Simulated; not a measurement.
## InPH4O6: ¹¹³In NMR of the central transition

Cell: a diffraction structure from the COD whose atoms were relaxed with PBE, the cell held.

Space group P2_1/c (No. 14); a = 5.4508, b = 10.2229, c = 10.2997 Å, β = 120.44°.

| site | Wyckoff | site symmetry | x | y | z |
| --- | --- | --- | --- | --- | --- |
| In | 4e | 1 | 0.8843 | 0.6734 | 0.2936 |
| H5 | 4e | 1 | 0.0953 | 0.4612 | 0.2522 |
| H9 | 4e | 1 | 0.3753 | 0.5479 | 0.3019 |
| H13 | 4e | 1 | 0.6283 | 0.6553 | 0.9770 |
| H17 | 4e | 1 | 0.4055 | 0.6820 | 0.0307 |
| P | 4e | 1 | 0.2701 | 0.8563 | 0.1761 |
| O25 | 4e | 1 | 0.0599 | 0.8371 | 0.2345 |
| O29 | 4e | 1 | 0.1665 | 0.7820 | 0.0251 |
| O33 | 4e | 1 | 0.5663 | 0.8009 | 0.2945 |
| O37 | 4e | 1 | 0.2929 | 0.0054 | 0.1531 |
| O41 | 4e | 1 | 0.1637 | 0.5524 | 0.2518 |
| O45 | 4e | 1 | 0.5853 | 0.6341 | 0.0574 |

One atom of each set is listed.

Level of theory: DFT, LDA, plane waves and PAW, scalar-relativistic, 420 eV cutoff, Γ-centred 5×3×3 k-points, Fermi–Dirac smearing 0.02 eV.

¹¹³In has I = 9/2 and Q = 761.0 mb (Pyykkö 2018); at 9.4 T its Larmor frequency is ν₀ = 88.0 MHz (from the bare nuclear moment; shielding lowers the observed one by a per cent or two). Only the quadrupole interaction is simulated: positions count from each site's isotropic chemical shift, and shift anisotropy, dipolar and J coupling are left out.

Task: What does the ¹¹³In spectrum (static powder) show for each site?

Result: 

```
site         first shell  C_Q (MHz)     η  P_Q (MHz)  δ_QIS (ppm)  breadth (kHz)
  In  6 O at 2.13–2.17 Å      -51.1  0.54       53.5         -513            319
```

δ_QIS = −(ν_Q²/30ν₀²)[I(I+1) − 3/4](1 + η²/3) × 10⁶ ppm with ν_Q = 3|C_Q|/[2I(2I−1)]; it falls as 1/B₀² in ppm, and the breadth as 1/B₀ in kHz.

At this cell the principal stresses reach 6 GPa in size with LDA, which can matter for small gradients. The largest force is 0.6 eV/Å, so the atoms aren't at the calculated equilibrium and relaxing them would move these values. Without spin–orbit coupling (the program notes it for In) the gradients can shift by some per cent, and by up to a factor of two, as the program warns. The database positions were far from equilibrium, so the relaxed structure may not be the compound's real one.

Timing: the run behind this (48 atoms in its input) needed 25 s of wall time on 4 threads of Intel Xeon 6975P-C (Granite Rapids), with a peak memory of 2.4 GiB. The command was `dft run input.yaml --threads 4 --pin off --max-ram 8192MiB --backend cpu --events-out ev --progress --plain --runs-dir out`. The host was shared, and the program was a development build.
